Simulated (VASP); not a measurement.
# LiF in VASP: work function with PBE

Aim: the work function of LiF with PBE.

All numbers are computed with VASP 6.6.1; they aren't measurements. Logs are shortened: lines on timing, memory, paths and dates and some standing lists are left out, and cuts for length are marked.

## Step 1: Starting point

The cell holds a slab with vacuum, 8 atoms: a = 2.867 Å, b = 2.867 Å, c = 28.081 Å, α = 90.00°, β = 90.00°, γ = 90.00°.

The cell was built by a generator and needn't be a form met in nature.

## Step 2: Work function, PBE

Contents of INCAR:

```
PREC     = Accurate       # precision mode
ENCUT    = 520            # plane-wave cutoff, eV
EDIFF    = 1E-6           # SCF threshold, eV
ISMEAR   = 0              # smearing method
SIGMA    = 0.03           # smearing width, eV
LREAL    = F              # projectors in reciprocal space
LASPH    = T              # aspherical terms in the spheres
NELM     = 60             # most SCF steps
ALGO     = Normal         # electronic algorithm
ISIF     = 2              # what is computed and relaxed
LWAVE    = F              # write WAVECAR
LCHARG   = T              # write CHGCAR
LDIPOL   = T            
IDIPOL   = 3            
DIPOL    = 0.5 0.5 0.500
GGA      = PE             # functional
LVHAR    = T            
LVACPOTAV= T            
KPAR     = 2
```

Contents of KPOINTS:

```
regular mesh
0
Gamma
  9 9 1
```

Contents of POSCAR:

```
LiF                                     
1.0
    2.8666675000      0.0000000000      0.0000000000
    0.0000000000      2.8666675000      0.0000000000
    0.0000000000      0.0000000000     28.0811200000
  Li              F             
     4     4
Direct
     0.0000000000000000    0.0000000000000000    0.3929202854163682
     0.5000000000000000    0.5000000000000000    0.4633381122032855
     0.0000000000000000    0.0000000000000000    0.5366618877967146
     0.5000000000000000    0.5000000000000000    0.6070797145836317
     0.5000000000000000    0.5000000000000000    0.3905428505473256
     0.0000000000000000    0.0000000000000000    0.4638577060032981
     0.5000000000000000    0.5000000000000000    0.5361422939967018
     1.0000000000000000    0.0000000000000000    0.6094571494526744
```

Potentials or basis: VASP PAW PBE potentials, release 64 (Li_sv, F).

The run is started by

```console
> cat potpaw_PBE.64/Li_sv/POTCAR potpaw_PBE.64/F/POTCAR > POTCAR
> mpirun -np 2 vasp_std > vasp.out
```

OUTCAR:

```text
PREC = Accurate
   ENCUT = 520
   EDIFF = 1E-6
   ISMEAR = 0
   LREAL = F
   LASPH = T
   NELM = 60
   ISIF = 2
   GGA = PE

 ion  position               nearest neighbor table
   1  0.000  0.000  0.393-   6 1.99   5 2.03   5 2.03   5 2.03   5 2.03
   2  0.500  0.500  0.463-   6 2.03   6 2.03   6 2.03   6 2.03   5 2.04   7 2.04
   3  0.000  0.000  0.537-   7 2.03   7 2.03   7 2.03   7 2.03   8 2.04   6 2.04
   4  0.500  0.500  0.607-   7 1.99   8 2.03   8 2.03   8 2.03   8 2.03
   5  0.500  0.500  0.391-   1 2.03   1 2.03   1 2.03   1 2.03   2 2.04
   6  0.000  0.000  0.464-   1 1.99   2 2.03   2 2.03   2 2.03   2 2.03   3 2.04
   7  0.500  0.500  0.536-   4 1.99   3 2.03   3 2.03   3 2.03   3 2.03   2 2.04
   8  0.000  0.000  0.609-   4 2.03   4 2.03   4 2.03   4 2.03   3 2.04

  LATTYP: Found a simple tetragonal cell.
 ALAT       =     2.8666675000
 C/A-ratio  =     9.7957366873

  Lattice vectors:

 A1 = (   2.8666675000,   0.0000000000,   0.0000000000)
 A2 = (   0.0000000000,   2.8666675000,   0.0000000000)
 A3 = (   0.0000000000,   0.0000000000,  28.0811200000)

Analysis of symmetry for initial positions (statically):
=====================================================================
 Subroutine PRICEL returns:
 Original cell was already a primitive cell.

 Routine SETGRP: Setting up the symmetry group for a
 simple tetragonal supercell.

 Subroutine GETGRP returns: Found 16 space group operations
 (whereof  8 operations were pure point group operations)
 out of a pool of 16 trial point group operations.

The static configuration has the point symmetry C_4v.
 The point group associated with its full space group is D_4h.

Analysis of symmetry for dynamics (positions and initial velocities):
=====================================================================
 Subroutine PRICEL returns:
 Original cell was already a primitive cell.

 Routine SETGRP: Setting up the symmetry group for a
 simple tetragonal supercell.

 Subroutine GETGRP returns: Found 16 space group operations
 (whereof  8 operations were pure point group operations)
 out of a pool of 16 trial point group operations.

The dynamic configuration has the point symmetry C_4v.
 The point group associated with its full space group is D_4h.

 Subroutine INISYM returns: Found 16 space group operations
 (whereof  8 operations are pure point group operations),
 and found     1 'primitive' translations

----------------------------------------------------------------------------------------

                                     Primitive cell

  volume of cell :     230.7645

  direct lattice vectors                    reciprocal lattice vectors
     2.866667500  0.000000000  0.000000000     0.348837108  0.000000000  0.000000000
     0.000000000  2.866667500  0.000000000     0.000000000  0.348837108  0.000000000
     0.000000000  0.000000000 28.081120000     0.000000000  0.000000000  0.035611115

  length of vectors
     2.866667500  2.866667500 28.081120000     0.348837108  0.348837108  0.035611115

  position of ions in fractional coordinates (direct lattice)
     0.000000000  0.000000000  0.392920285
     0.500000000  0.500000000  0.463338112
     0.000000000  0.000000000  0.536661888
     0.500000000  0.500000000  0.607079715
     0.500000000  0.500000000  0.390542851
     0.000000000  0.000000000  0.463857706
     0.500000000  0.500000000  0.536142294
     0.000000000  0.000000000  0.609457149

  ion indices of the primitive-cell ions
   primitive index   ion index
                 1           1
                 2           2
                 3           3
                 4           4
                 5           5
                 6           6
                 7           7
                 8           8

----------------------------------------------------------------------------------------

 KPOINTS: regular mesh

Automatic generation of k-mesh.
 Grid dimensions read from file:
 generate k-points for:    9    9    1

 Generating k-lattice:

  Cartesian coordinates                     Fractional coordinates (reciprocal lattice)
     0.038759679  0.000000000  0.000000000     0.111111111  0.000000000  0.000000000
     0.000000000  0.038759679  0.000000000     0.000000000  0.111111111  0.000000000
     0.000000000  0.000000000  0.035611115     0.000000000  0.000000000  1.000000000

  Length of vectors
     0.038759679  0.038759679  0.035611115

  Shift w.r.t. Gamma in fractional coordinates (k-lattice)
     0.000000000  0.000000000  0.000000000

 Subroutine IBZKPT returns following result:
 ===========================================

 Found     15 irreducible k-points:

 Following reciprocal coordinates:
            Coordinates               Weight
  0.000000  0.000000  0.000000      1.000000
  0.111111  0.000000  0.000000      4.000000
  0.222222  0.000000  0.000000      4.000000
  0.333333  0.000000  0.000000      4.000000
  0.444444  0.000000  0.000000      4.000000
  0.111111  0.111111  0.000000      4.000000
  0.222222  0.111111  0.000000      8.000000
  0.333333  0.111111  0.000000      8.000000
  0.444444  0.111111  0.000000      8.000000
  0.222222  0.222222  0.000000      4.000000
  0.333333  0.222222  0.000000      8.000000
  0.444444  0.222222  0.000000      8.000000
  0.333333  0.333333  0.000000      4.000000
  0.444444  0.333333  0.000000      8.000000
  0.444444  0.444444  0.000000      4.000000
   k-points           NKPTS =     15   k-points in BZ     NKDIM =     15   number of bands    NBANDS=     25
   number of dos      NEDOS =    301   number of ions     NIONS =      8
   total plane-waves  NPLWV = 120960
   dimension x,y,z NGX =    24 NGY =   24 NGZ =  210
   dimension x,y,z NGXF=    48 NGYF=   48 NGZF=  420
   ions per type =               4   4
   NGX,Y,Z   is equivalent  to a cutoff of  13.92, 13.92, 12.43 a.u.
   NGXF,Y,Z  is equivalent  to a cutoff of  27.84, 27.84, 24.86 a.u.
 SYSTEM =  unknown system
   PREC   = accura    normal or accurate (medium, high low for compatibility)
   ISTART =      0    job   : 0-new  1-cont  2-samecut
   ICHARG =      2    charge: 1-file 2-atom 10-const
   ISPIN  =      1    spin polarized calculation?
   LNONCOLLINEAR =      F non collinear calculations
   LSORBIT =      F    spin-orbit coupling
   LASPH  =      T    aspherical Exc in radial PAW
   ENCUT  =  520.0 eV  38.22 Ry    6.18 a.u.   5.33  5.33 52.21*2*pi/ulx,y,z
   NELM   =     60;   NELMIN=  2; NELMDL= -5     # of ELM steps
   EDIFF  = 0.1E-05   stopping-criterion for ELM
   LREAL  =      F    real-space projection
   EDIFFG = 0.1E-04   stopping-criterion for IOM
   NSW    =      0    number of steps for IOM
   IBRION =     -1    ionic relax: 0-MD 1-quasi-New 2-CG
   NFREE  =      0    steps in history (QN), initial steepest desc. (CG)
   ISIF   =      2    stress and relaxation
   ISYM   =      2    0-nonsym 1-usesym 2-fastsym
   POTIM  = 0.5000    time-step for ionic-motion
   TEBEG  =    0.0;   TEEND  =   0.0 temperature during run
   PSTRESS=    0.0 pullay stress
   NELECT =      40.0000    total number of electrons
   NUPDOWN=      -1.0000    fix difference up-down
   EMIN   =  10.00;   EMAX   =-10.00  energy-range for DOS
   EFERMI =   0.00;   METHOD = LEGACY
   ISMEAR =     0;   SIGMA  =   0.03  broadening in eV -4-tet -1-fermi 0-gaus
   EFERMI_NEDOS =   21; number of points for ismear=-14 and -15
   IALGO  =     38    algorithm
   IMIX   =      4    mixing-type and parameters
     AMIX     =   0.40;   BMIX     =  1.00
     AMIX_MAG =   1.60;   BMIX_MAG =  1.00
  volume/ion in A,a.u.               =      28.85       194.66
  Fermi-wavevector in a.u.,A,eV,Ry     =   0.912792  1.724927 11.336227  0.833189
  Thomas-Fermi vector in A             =   2.037229
   LORBIT       =      0    0 simple, 1 ext, 2 COOP (PROOUT), +10 PAW based schemes
   GGA     = PE    functional components
   LHFCALC =     F    Hartree Fock is set to
   AEXX    =    0.0000 exact exchange contribution
   IVDW    =     0    specifies the selected vdW correction
   LEPSILON=     F    determine dielectric tensor
   LRPA    =     F    only Hartree local field effects (RPA)
 non-spin polarized calculation
 Gauss-broadening in eV      SIGMA  =   0.03
  energy-cutoff  :      520.00
  volume of cell :      230.76
 maximum number of plane-waves:      6281
 NGX is ok and might be reduce to    24
   NGX = 11   NGY = 11   NGZ =105

 number of electron      39.9999957 magnetization

 dipolmoment           0.000000      0.000000     -0.000000 electrons x Angstroem

 Free energy of the ion-electron system (eV)
  ---------------------------------------------------
  ext. energy  EPLUGINS =         0.00000000
  ---------------------------------------------------
  free energy    TOTEN  =       -38.26352933 eV

  energy without entropy =      -38.26352933  energy(sigma->0) =      -38.26352933

 E-fermi :  -5.5169     XC(G=0):  -3.3078

 val. band max:       -5.7477482907   @ k =   0.4444   0.0000   0.0000
 cond. band min:       1.1140449904   @ k =   0.0000   0.0000   0.0000
 fundamental gap:      6.8617932811
 Fermi energy:        -5.5169418433

 k-point     1 :       0.0000    0.0000    0.0000
  band No.  band energies     occupation
      1     -46.9689      2.00000
      2     -46.9680      2.00000
      3     -46.8571      2.00000
      4     -46.8267      2.00000
      5     -25.7434      2.00000
      6     -25.4507      2.00000
[... 17 lines left out ...]
     24       2.4057      0.00000
     25       2.9453      0.00000

 k-point     2 :       0.1111    0.0000    0.0000
  band No.  band energies     occupation
      1     -46.9663      2.00000
      2     -46.9656      2.00000
      3     -46.8544      2.00000
      4     -46.8257      2.00000
      5     -25.7174      2.00000
      6     -25.4383      2.00000
[... 17 lines left out ...]
     24       2.6290      0.00000
     25       3.1762      0.00000
[... 334 lines left out ...]
     24       7.4717      0.00000
     25       7.5448      0.00000

 k-point    15 :       0.4444    0.4444    0.0000
  band No.  band energies     occupation
      1     -46.9338      2.00000
      2     -46.9338      2.00000
      3     -46.8123      2.00000
      4     -46.8114      2.00000
      5     -25.2199      2.00000
      6     -25.2089      2.00000
[... 17 lines left out ...]
     24       8.4506      0.00000
     25       8.8273      0.00000

------------------------ aborting loop because EDIFF is reached ----------------------------------------

  FORCE on cell =-STRESS in cart. coord.  units (eV):
  Direction    XX          YY          ZZ          XY          YZ          ZX
  --------------------------------------------------------------------------------------
  -------------------------------------------------------------------------------------
  Total       -1.4026619     -1.4026619     -0.1552728      0.0000000      0.0000000     -0.0000000
  in kB       -9.7385546     -9.7385546     -1.0780452      0.0000000      0.0000000     -0.0000000
  external PRESSURE =      -6.8517181 kB  Pullay stress =       0.0000000 kB

 VOLUME and BASIS-vectors are now :
 -----------------------------------------------------------------------------
  energy-cutoff  :      520.00
  volume of cell :      230.76
      direct lattice vectors                 reciprocal lattice vectors
     2.866667500  0.000000000  0.000000000     0.348837108  0.000000000  0.000000000
     0.000000000  2.866667500  0.000000000     0.000000000  0.348837108  0.000000000
     0.000000000  0.000000000 28.081120000     0.000000000  0.000000000  0.035611115

 POSITION                                       TOTAL-FORCE (eV/Angst)
 -----------------------------------------------------------------------------------
      0.00000      0.00000     11.03364         0.000000     -0.000000      0.000292
      1.43333      1.43333     13.01105         0.000000     -0.000000      0.002645
      0.00000      0.00000     15.07007         0.000000      0.000000     -0.002645
      1.43333      1.43333     17.04748         0.000000      0.000000     -0.000292
      1.43333      1.43333     10.96688         0.000000      0.000000     -0.007907
      0.00000      0.00000     13.02564        -0.000000     -0.000000     -0.003241
      1.43333      1.43333     15.05548         0.000000     -0.000000      0.003241
      0.00000      0.00000     17.11424         0.000000     -0.000000      0.007907
 -----------------------------------------------------------------------------------
    total drift:                                0.000000     -0.000000      0.000000

  FREE ENERGIE OF THE ION-ELECTRON SYSTEM (eV)
  ---------------------------------------------------
  free  energy   TOTEN  =       -38.2635293324 eV

  energy  without entropy=      -38.2635293324  energy(sigma->0) =      -38.26352933

 vacuum level on the upper side and lower side of the slab         1.914         1.914
```

Run time: 53 s. Hardware: 2 MPI ranks of Intel Xeon Platinum 8488C (Sapphire Rapids), shared host; peak memory 0.34 GiB.

Results:

| Quantity | Value |
| --- | --- |
| Free energy | -38.2635 eV |
| Largest force | 0.008 eV/Å |
| Band gap on the k mesh | 6.86 eV, indirect (least direct gap 6.96 eV) |
| Ionisation potential of the upper face | 7.66 eV |

Forces on the atoms (eV/Å):
```
Li   0.000  0.000  0.000
Li   0.000  0.000  0.003
Li   0.000  0.000 -0.003
Li   0.000  0.000  0.000
F    0.000  0.000 -0.008
F    0.000  0.000 -0.003
F    0.000  0.000  0.003
F    0.000  0.000  0.008
```

Caveat: the cutoff is under 1.25 times the usual one of these potentials, so pressure, stress and relaxed cells hold a basis-set (Pulay) error.
